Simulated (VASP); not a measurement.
# CoO (Fm-3m) in VASP: a series of runs, part 2 of 2

VASP 6.6.1. The steps go on from the part before.

## (4) Band structure, PBE+U, collinear spin, ferromagnetic start

This run uses another cell than the first one, of 9.55 Å³/atom, 0.987 times its volume.

Contents of INCAR:

```
SYSTEM = CoO
PREC = Accurate
ENCUT = 520
EDIFF = 1E-6
ISMEAR = 0
SIGMA = 0.03
LREAL = .False.
LASPH = .True.
NELM = 150
ALGO = Normal
ISIF = 2
LWAVE = .False.
LCHARG = .False.
ISPIN = 2
MAGMOM = 3 0
LORBIT = 11
LMAXMIX = 4
LDAU = .True.
LDAUTYPE = 2
LDAUL = 2 -1
LDAUU = 3.32 0
LDAUJ = 0 0
LDAUPRINT = 1
GGA = PE
NBANDS = 18
AMIX = 0.2
BMIX = 1E-4
AMIX_MAG = 0.8
BMIX_MAG = 1E-4
ICORELEVEL = 1
```

Contents of KPOINTS:

```
regular mesh
0
Gamma
  12 12 12
  0 0 0
```

Contents of POSCAR:

```
CoO                                     
1.0
    0.0000000000      2.1218731835      2.1218731835
    2.1218731835      0.0000000000      2.1218731835
    2.1218731835      2.1218731835      0.0000000000
  Co              O             
     1     1
Direct
     0.0000000000000000    0.0000000000000000    0.0000000000000000
     0.5000000000000000    0.5000000000000000    0.5000000000000000
```

Contents of KPOINTS_OPT:

```
explicit points
159
Reciprocal
 0.0000000000  0.0000000000  0.0000000000 1
 0.0357142857  0.0000000000  0.0357142857 1
 0.0714285714  0.0000000000  0.0714285714 1
 0.1071428571  0.0000000000  0.1071428571 1
 0.1428571429  0.0000000000  0.1428571429 1
 0.1785714286  0.0000000000  0.1785714286 1
[... 151 lines left out ...]
 0.4250000000  0.0000000000  0.4250000000 1
 0.4500000000  0.0000000000  0.4500000000 1
```

Potentials or basis: VASP PAW PBE potentials, release 64 (Co, O).

Run with:

```sh
> cat potpaw_PBE.64/Co/POTCAR potpaw_PBE.64/O/POTCAR > POTCAR
> mpirun -np 1 vasp_std > vasp.out
```

OUTCAR:

```text
SYSTEM = CoO
   PREC = Accurate
   ENCUT = 520
   EDIFF = 1E-6
   ISMEAR = 0
   LREAL = .False.
   LASPH = .True.
   NELM = 150
   ISIF = 2
   ISPIN = 2
   LORBIT = 11
   GGA = PE
   AMIX = 0.2
   AMIX_MAG = 0.8

 ion  position               nearest neighbor table
   1  0.000  0.000  0.000-   2 2.12   2 2.12   2 2.12   2 2.12   2 2.12   2 2.12
   2  0.500  0.500  0.500-   1 2.12   1 2.12   1 2.12   1 2.12   1 2.12   1 2.12

  LATTYP: Found a face centered cubic cell.
 ALAT       =     4.2437463670

  Lattice vectors:

 A1 = (   0.0000000000,   2.1218731835,   2.1218731835)
 A2 = (   2.1218731835,   0.0000000000,   2.1218731835)
 A3 = (   2.1218731835,   2.1218731835,   0.0000000000)

Analysis of symmetry for initial positions (statically):
=====================================================================
 Subroutine PRICEL returns:
 Original cell was already a primitive cell.

 Routine SETGRP: Setting up the symmetry group for a
 face centered cubic supercell.

 Subroutine GETGRP returns: Found 48 space group operations
 (whereof 48 operations were pure point group operations)
[... 1242 lines left out ...]

 [... further k-points ...]

------------------------ aborting loop because EDIFF is reached ----------------------------------------

  FORCE on cell =-STRESS in cart. coord.  units (eV):
  Direction    XX          YY          ZZ          XY          YZ          ZX
  --------------------------------------------------------------------------------------
  -------------------------------------------------------------------------------------
  Total        0.0330477      0.0330477      0.0330477     -0.0000000     -0.0000000      0.0000000
  in kB        2.7711726      2.7711726      2.7711726     -0.0000000     -0.0000000      0.0000000
  external PRESSURE =       2.7711726 kB  Pullay stress =       0.0000000 kB

 VOLUME and BASIS-vectors are now :
 -----------------------------------------------------------------------------
  energy-cutoff  :      520.00
  volume of cell :       19.11
      direct lattice vectors                 reciprocal lattice vectors
     0.000000000  2.121873183  2.121873183    -0.235640850  0.235640850  0.235640850
     2.121873183  0.000000000  2.121873183     0.235640850 -0.235640850  0.235640850
     2.121873183  2.121873183  0.000000000     0.235640850  0.235640850 -0.235640850

 POSITION                                       TOTAL-FORCE (eV/Angst)
 -----------------------------------------------------------------------------------
      0.00000      0.00000      0.00000        -0.000000     -0.000000     -0.000000
      2.12187      2.12187      2.12187         0.000000      0.000000      0.000000
 -----------------------------------------------------------------------------------
    total drift:                                0.000000     -0.000000     -0.000000

  FREE ENERGIE OF THE ION-ELECTRON SYSTEM (eV)
  ---------------------------------------------------
  free  energy   TOTEN  =       -11.2913454468 eV

  energy  without entropy=      -11.2892871002  energy(sigma->0) =      -11.29031627

 total charge

# of ion       s       p       d       tot
------------------------------------------
    1        0.300   0.370   7.147   7.817
    2        1.552   3.453   0.000   5.006
--------------------------------------------------
tot          1.853   3.823   7.147  12.823

 magnetization (x)

# of ion       s       p       d       tot
------------------------------------------
    1        0.021   0.018   2.690   2.729
    2        0.024   0.235   0.000   0.259
--------------------------------------------------
tot          0.045   0.253   2.690   2.988
```

OSZICAR:

```text
N       E                     dE             d eps       ncg     rms          rms(c)
DAV:   1     0.828311176639E+02    0.82831E+02   -0.70455E+03  5328   0.102E+03
DAV:   2    -0.799092647627E+01   -0.90822E+02   -0.77675E+02  5448   0.224E+02
DAV:   3    -0.133285258796E+02   -0.53376E+01   -0.52432E+01  6032   0.585E+01
[... 32 lines left out ...]
DAV:   9     0.211105378317E+04   -0.14161E-06     3512
       N       E                     dE             ncg
DAV:   1     0.405966141026E+05   -0.74875E+04     1104
DAV:   2     0.393908736176E+05   -0.12057E+04     1158
DAV:   3     0.393269245819E+05   -0.63949E+02     1366
DAV:   4     0.393263256542E+05   -0.59893E+00     1322
DAV:   5     0.393263126696E+05   -0.12985E-01     1470
DAV:   6     0.393263121917E+05   -0.47794E-03     1394
DAV:   7     0.393263121816E+05   -0.10115E-04     1378
DAV:   8     0.393263121814E+05   -0.23055E-06     1016
```

stdout:

```text
POSCAR found type information on POSCAR CoO
 POSCAR found :  2 types and       2 ions
 scaLAPACK will be used
 LDA part: xc-table for (Slater+PW92), standard interpolation
 POSCAR, INCAR and KPOINTS ok, starting setup
 FFT: planning ... GRIDC
 FFT: planning ... GRID_SOFT
 FFT: planning ... GRID
 WAVECAR not read
 entering main loop
 Start KPOINTS_OPT (optional k-point list driver)
k-point batch [1-72\159]
k-point batch [73-144\159]
k-point batch [145-159\159]
```

Run time: 64 s. Hardware: 1 thread of Intel Xeon Platinum 8488C (Sapphire Rapids), shared host; peak memory 0.2 GiB.

What came out:

| Property | Result |
| --- | --- |
| Free energy | -11.2913 eV |
| Pressure | 0.3 GPa |
| Band gap along the path | none (metal or under the smearing width) |
| Net moment | 3.00 μB per cell |
| Site moments | Co +2.73; O +0.26 μB |
| Valence electrons inside the program's atomic spheres | Co 7.82; O 5.01 |

Eigenvalues of the final occupation matrices:
| site | spin | trace | eigenvalues |
| --- | --- | --- | --- |
| site 1 d | 1 | 4.93 | 0.97 0.97 0.97 1.01 1.01 |
| site 1 d | 2 | 2.24 | 0.14 0.14 0.65 0.65 0.65 |

Core levels (eV, on the scale of the bands):
| atom | levels |
| --- | --- |
| 1 Co | 1s -7578.0, 2s -884.1, 2p -755.1, 3s -87.5, 3p -50.8 |
| 2 O | 1s -498.2 |

Caveat: a cell with one magnetic atom can't hold antiferromagnetic order, which such compounds often take. The state reached can hang on the start; a lower one may exist.

## (5) Band structure, r2SCAN+U, collinear spin, ferromagnetic start

This run uses another cell than the first one, of 9.55 Å³/atom, 0.987 times its volume.

INCAR: that of step 4 with these lines changed.

```diff
@@ -23,3 +23,4 @@
 LDAUPRINT = 1
-GGA = PE
+METAGGA = R2SCAN
+LMIXTAU = .True.
 NBANDS = 18
@@ -29,2 +30 @@
 BMIX_MAG = 1E-4
-ICORELEVEL = 1
```

KPOINTS is that of step 4.

POSCAR is that of step 4.

KPOINTS_OPT is that of step 4.

Run with:

```sh
> cat potpaw_PBE.64/Co/POTCAR potpaw_PBE.64/O/POTCAR > POTCAR
> mpirun -np 1 vasp_std > vasp.out
```

Run time: 3.9 min. Hardware: 1 thread of Intel Xeon Platinum 8488C (Sapphire Rapids), shared host; peak memory 0.21 GiB.

The run converged. Its results:

```
Free energy                                           : -19.4047 eV
Pressure                                              : -5.2 GPa
Band gap along the path                               : none (metal or under the smearing width)
Net moment                                            : 3.00 μB per cell
Site moments                                          : Co +2.79; O +0.23 μB
Valence electrons inside the program's atomic spheres : Co 7.80; O 5.05
```

Levels at the corners of the path, in eV from the Fermi level:
Spin up:
```tsv
point	band 7	band 8	band 9	band 10	band 11	band 12
Γ	-2.68	-2.68	-2.68	2.01	18.11	18.30
X	-3.94	-3.78	-3.78	6.92	11.25	11.77
X	-3.94	-3.78	-3.78	6.92	11.25	11.77
W	-3.45	-3.45	-2.29	9.25	11.07	11.07
W	-3.45	-3.45	-2.29	9.25	11.07	11.07
K	-3.36	-3.24	-2.06	8.55	10.56	11.09
K	-3.36	-3.24	-2.06	8.55	10.56	11.09
Γ	-2.68	-2.68	-2.68	2.01	18.11	18.30
Γ	-2.68	-2.68	-2.68	2.01	18.11	18.30
L	-3.07	-0.50	-0.50	6.14	10.65	14.69
L	-3.07	-0.50	-0.50	6.14	10.65	14.69
U	-3.36	-3.24	-2.06	8.55	10.56	11.09
U	-3.36	-3.24	-2.06	8.55	10.56	11.09
W	-3.45	-3.45	-2.29	9.25	11.07	11.07
W	-3.45	-3.45	-2.29	9.25	11.07	11.07
L	-3.07	-0.50	-0.50	6.14	10.65	14.69
L	-3.07	-0.50	-0.50	6.14	10.65	14.69
K	-3.36	-3.24	-2.06	8.55	10.56	11.09
U	-3.36	-3.24	-2.06	8.55	10.56	11.09
X	-3.94	-3.78	-3.78	6.92	11.25	11.77
```
Spin down:
| point | band 3 | band 4 | band 5 | band 6 | band 7 | band 8 | band 9 | band 10 |
| --- | --- | --- | --- | --- | --- | --- | --- | --- |
| Γ | -2.10 | -2.10 | -1.17 | -1.17 | -1.17 | 2.75 | 2.83 | 2.83 |
| X | -3.42 | -3.42 | -2.22 | 0.03 | 0.03 | 3.38 | 3.80 | 8.10 |
| X | -3.42 | -3.42 | -2.22 | 0.03 | 0.03 | 3.38 | 3.80 | 8.10 |
| W | -5.31 | -4.39 | -0.37 | -0.37 | 0.03 | 3.71 | 4.29 | 10.55 |
| W | -5.31 | -4.39 | -0.37 | -0.37 | 0.03 | 3.71 | 4.29 | 10.55 |
| K | -5.29 | -3.65 | -0.93 | -0.12 | 0.11 | 3.90 | 4.28 | 9.64 |
| K | -5.29 | -3.65 | -0.93 | -0.12 | 0.11 | 3.90 | 4.28 | 9.64 |
| Γ | -2.10 | -2.10 | -1.17 | -1.17 | -1.17 | 2.75 | 2.83 | 2.83 |
| Γ | -2.10 | -2.10 | -1.17 | -1.17 | -1.17 | 2.75 | 2.83 | 2.83 |
| L | -3.87 | -3.87 | -0.09 | -0.09 | 0.21 | 5.24 | 5.24 | 6.57 |
| L | -3.87 | -3.87 | -0.09 | -0.09 | 0.21 | 5.24 | 5.24 | 6.57 |
| U | -5.29 | -3.65 | -0.93 | -0.12 | 0.11 | 3.90 | 4.28 | 9.64 |
| U | -5.29 | -3.65 | -0.93 | -0.12 | 0.11 | 3.90 | 4.28 | 9.64 |
| W | -5.31 | -4.39 | -0.37 | -0.37 | 0.03 | 3.71 | 4.29 | 10.55 |
| W | -5.31 | -4.39 | -0.37 | -0.37 | 0.03 | 3.71 | 4.29 | 10.55 |
| L | -3.87 | -3.87 | -0.09 | -0.09 | 0.21 | 5.24 | 5.24 | 6.57 |
| L | -3.87 | -3.87 | -0.09 | -0.09 | 0.21 | 5.24 | 5.24 | 6.57 |
| K | -5.29 | -3.65 | -0.93 | -0.12 | 0.11 | 3.90 | 4.28 | 9.64 |
| U | -5.29 | -3.65 | -0.93 | -0.12 | 0.11 | 3.90 | 4.28 | 9.64 |
| X | -3.42 | -3.42 | -2.22 | 0.03 | 0.03 | 3.38 | 3.80 | 8.10 |

Eigenvalues of the final occupation matrices:
| site | spin | trace | eigenvalues |
| --- | --- | --- | --- |
| site 1 d | 1 | 4.94 | 0.97 0.97 0.97 1.02 1.02 |
| site 1 d | 2 | 2.20 | 0.12 0.12 0.66 0.66 0.66 |

Caveat: the PAW data sets were made with another functional, which shifts forces and pressure a little; a cell with one magnetic atom can't hold antiferromagnetic order, which such compounds often take. The state reached can hang on the start; a lower one may exist.

## (6) Band structure, LDA+U, collinear spin, ferromagnetic start

This run uses another cell than the first one, of 9.55 Å³/atom, 0.987 times its volume.

INCAR: that of step 5 with these lines changed.

```diff
@@ -23,4 +23,3 @@
 LDAUPRINT = 1
-METAGGA = R2SCAN
-LMIXTAU = .True.
+GGA = CA
 NBANDS = 18
```

KPOINTS is that of step 5.

POSCAR is that of step 5.

KPOINTS_OPT is that of step 5.

Potentials or basis: VASP PAW LDA potentials, release 64 (Co, O).

Run with:

```sh
> cat potpaw_LDA.64/Co/POTCAR potpaw_LDA.64/O/POTCAR > POTCAR
> mpirun -np 1 vasp_std > vasp.out
```

OUTCAR:

```text
SYSTEM = CoO
   PREC = Accurate
   ENCUT = 520
   EDIFF = 1E-6
   ISMEAR = 0
   LREAL = .False.
   LASPH = .True.
   NELM = 150
   ISIF = 2
   ISPIN = 2
   LORBIT = 11
   GGA = CA
   AMIX = 0.2
   AMIX_MAG = 0.8

 ion  position               nearest neighbor table
   1  0.000  0.000  0.000-   2 2.12   2 2.12   2 2.12   2 2.12   2 2.12   2 2.12
   2  0.500  0.500  0.500-   1 2.12   1 2.12   1 2.12   1 2.12   1 2.12   1 2.12

  LATTYP: Found a face centered cubic cell.
 ALAT       =     4.2437463670

  Lattice vectors:

 A1 = (   0.0000000000,   2.1218731835,   2.1218731835)
 A2 = (   2.1218731835,   0.0000000000,   2.1218731835)
 A3 = (   2.1218731835,   2.1218731835,   0.0000000000)
[... 1262 lines left out ...]
 -----------------------------------------------------------------------------
  energy-cutoff  :      520.00
  volume of cell :       19.11
      direct lattice vectors                 reciprocal lattice vectors
     0.000000000  2.121873183  2.121873183    -0.235640850  0.235640850  0.235640850
     2.121873183  0.000000000  2.121873183     0.235640850 -0.235640850  0.235640850
     2.121873183  2.121873183  0.000000000     0.235640850  0.235640850 -0.235640850

 POSITION                                       TOTAL-FORCE (eV/Angst)
 -----------------------------------------------------------------------------------
      0.00000      0.00000      0.00000         0.000000      0.000000     -0.000000
      2.12187      2.12187      2.12187         0.000000     -0.000000      0.000000
 -----------------------------------------------------------------------------------
    total drift:                                0.000000     -0.000000     -0.000000

  FREE ENERGIE OF THE ION-ELECTRON SYSTEM (eV)
  ---------------------------------------------------
  free  energy   TOTEN  =       -12.8225317502 eV

  energy  without entropy=      -12.8205871156  energy(sigma->0) =      -12.82155943

 total charge

# of ion       s       p       d       tot
------------------------------------------
    1        0.305   0.375   7.171   7.851
    2        1.539   3.422   0.000   4.962
--------------------------------------------------
tot          1.844   3.797   7.171  12.813

 magnetization (x)

# of ion       s       p       d       tot
------------------------------------------
    1        0.019   0.018   2.657   2.694
    2        0.025   0.255   0.000   0.280
--------------------------------------------------
tot          0.044   0.273   2.657   2.974
```

stdout:

```text
POSCAR found type information on POSCAR CoO
 POSCAR found :  2 types and       2 ions
 scaLAPACK will be used
 LDA part: xc-table for (Slater(with rela. corr.)+CA(PZ))
 , standard interpolation
 POSCAR, INCAR and KPOINTS ok, starting setup
 FFT: planning ... GRIDC
 FFT: planning ... GRID_SOFT
 FFT: planning ... GRID
 WAVECAR not read
 entering main loop
 Start KPOINTS_OPT (optional k-point list driver)
k-point batch [1-72\159]
k-point batch [73-144\159]
k-point batch [145-159\159]
```

Wall time 72 s (1 thread of Intel Xeon Platinum 8488C (Sapphire Rapids), shared host); peak memory 0.19 GiB.

Results:

| Quantity | Value |
| --- | --- |
| Free energy | -12.8225 eV |
| Pressure | -16.9 GPa |
| Band gap along the path | none (metal or under the smearing width) |
| Net moment | 3.00 μB per cell |
| Site moments | Co +2.69; O +0.28 μB |
| Valence electrons inside the program's atomic spheres | Co 7.85; O 4.96 |

Eigenvalues of the final occupation matrices:
| site | spin | trace | eigenvalues |
| --- | --- | --- | --- |
| site 1 d | 1 | 4.93 | 0.97 0.97 0.97 1.01 1.01 |
| site 1 d | 2 | 2.27 | 0.16 0.16 0.65 0.65 0.65 |

Caveat: a cell with one magnetic atom can't hold antiferromagnetic order, which such compounds often take.

## (7) Summary

```csv
task,level,potentials or basis,cell,cutoff (eV),pressure (GPa),moment (μB)
relaxation of cell and atoms,PBE+U,"VASP PAW PBE potentials, release 64 (Co, O)",relaxed,600,0.0,3.00
band structure,PBE+U,"VASP PAW PBE potentials, release 64 (Co, O)",as given,520,0.3,3.00
band structure,r2SCAN+U,"VASP PAW PBE potentials, release 64 (Co, O)",as given,520,-5.2,3.00
band structure,LDA+U,"VASP PAW LDA potentials, release 64 (Co, O)",as given,520,-16.9,3.00
```

Alike in all rows: spin collinear, ferromagnetic start; Co d U = 3.32 eV; k mesh 12 × 12 × 12; smearing gaussian 0.03 eV.

Caveats: a cell with one magnetic atom can't hold antiferromagnetic order, which such compounds often take; the relaxation stopped at its first step, so nothing moved (some runs); the PAW data sets were made with another functional, which shifts forces and pressure a little (some runs).

Absolute energies hang on the potentials; compare differences alone.
